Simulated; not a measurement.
**AlPd: relaxed-ion elastic tensor**

Method: DFT PBE, scalar-relativistic, plane waves, PAW. Settings: 420 eV plane-wave cutoff, Γ-centred 20×20×20 mesh, Fermi-Dirac smearing of 0.15 eV. No spin polarisation.

Relaxed structure:
```
CELL_PARAMETERS angstrom
3.07683 0.00000 0.00000
0.00000 3.07683 0.00000
0.00000 0.00000 3.07655
ATOMIC_POSITIONS crystal
Al 0.00000 0.00000 0.00000
Pd 0.50000 0.50000 0.50000
```

The structure comes from a generated guess, relaxed at this level; another structure or a mixture of phases may lie lower. In a metal, frequencies and elastic constants depend on the k mesh and the smearing, soft modes and shear constants most.

Task: Give the relaxed-ion elastic constants (GPa, Voigt order xx yy zz yz xz xy, on the Cartesian axes of the cell above).

Result:
```
187.5 137.3 137.2   0.0   0.0   0.0
137.3 187.5 137.2   0.0   0.0   0.0
137.2 137.2 187.5   0.0   0.0   0.0
  0.0   0.0   0.0  79.1   0.0   0.0
  0.0   0.0   0.0   0.0  79.1   0.0
  0.0   0.0   0.0   0.0   0.0  79.1
```

Task: Is the crystal stable against homogeneous strain?

Result: Yes: the least eigenvalue of the tensor is 50.2 GPa.

Task: And the moduli of a polycrystal (Hill averages)?

Result: B = 154 GPa, G = 50 GPa, E = 135 GPa, ν = 0.35.

The PBE elastic-constant run behind this (2 atoms in its input) needed 3.9 min (wall time) on one thread of Intel Xeon 6975P-C (Granite Rapids), with a peak memory of 1.2 GiB. Launch command: `dft run input.yaml --threads 1 --pin off --max-ram 2560MiB --backend cpu --events-out ev --progress --plain --runs-dir out`. The host was shared, and the program was a development build.
